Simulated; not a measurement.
AgBr, one cell by several methods

```xyz
2
Lattice="0.0000 3.1565 3.1565 3.1565 0.0000 3.1565 3.1565 3.1565 0.0000" Properties=species:S:1:pos:R:3 pbc="T T T"
Ag    0.0000    0.0000    0.0000
Br    1.5783    1.5783    1.5783
```

Atoms are numbered in the order listed.

The structure comes from a relaxation in the same program, started in the zincblende type, and has space group F-43m. Whether it is a known phase or the ground state wasn't checked.

All numbers are computed: DFT, PBE, PAW with the program's default frozen-core files, scalar-relativistic; DFT, PBE, all-electron PAW with datasets made for the crystal, scalar-relativistic; DFT, PBE, all-electron LAPW, scalar-relativistic.

For PAW: a Γ-centred 10×10×10 k mesh, Fermi–Dirac smearing of 0.05 eV, cutoff 420 eV, no spin polarisation. The crystal-made all-electron datasets (AE datasets) take a cutoff of 240 eV at this cell. LAPW targets a basis error of 0.5 meV/atom. The runs share mesh, smearing and spin set-up. Plane-wave (PAW) pressures include the program's estimate of the Pulay term.

Stress and pressure are positive in compression.

Levels count from the top of the valence band.

```
                      quantity     PAW  AE datasets    LAPW
                pressure (GPa)   -0.02        -0.01   -0.01
                 band gap (eV)   1.128        1.129   1.129
highest filled level at X (eV)  -1.401       -1.401  -1.401
  lowest empty level at X (eV)   4.422        4.424   4.424
highest filled level at Γ (eV)   0.000        0.000   0.000
  lowest empty level at Γ (eV)   1.128        1.129   1.129
```

PAW's pressure differs from the LAPW value by about 0.01 GPa or less.

Timing: 3 timed runs behind this (inputs of 2 atoms) took 16 to 34 s of wall time each, on one thread (processor not recorded). The program was a development build.
